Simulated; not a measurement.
**HfSn₂Se₆ (P-3m1) at 3 levels of theory**

One geometry, relaxed with PBE; plane waves with PAW potentials, scalar-relativistic. No spin polarisation. Gaps are the least over mesh and band path; pressure is positive in compression.

Space group P-3m1 (No. 164). a = 3.838 Å, b = 3.838 Å, c = 21.152 Å, α = 90.00°, β = 90.00°, γ = 120.00°
```tsv
atom	site	symmetry	x	y	z
Hf	1a	-3m.	0.0000	0.0000	0.0000
Sn	2c	3m.	0.0000	0.0000	0.3328
Se	2d	3m.	0.3333	0.6667	0.0732
Se	2d	3m.	0.3333	0.6667	0.4087
Se	2d	3m.	0.3333	0.6667	0.7431
```

```
 level  cutoff (eV)   k mesh  gap (eV)  pressure (GPa)
   PBE          420  12×12×2      0.45             0.0
r2SCAN          500  12×12×2      0.74            -1.6
   LDA          420  12×12×2      0.29            -3.9
```

Spin-orbit coupling matters for the bands of heavy elements and is left out. The cell holds layers, chains or molecules and no dispersion correction was added, so their binding is poorly described.

It was reached by relaxing an invented guess, and it needn't be the stable form of this composition.

Wall-clock times with 9 atoms in the input, where recorded: LDA single point, 5.1 min; PBE single point, 5.5 min; r2SCAN single point, 7.6 min; PBE cell relaxation, 8 min. They ran on one thread of Intel Xeon at 2.7 GHz. This isn't a like-for-like benchmark. The hosts were shared, so the times are rough. The program was a development build.
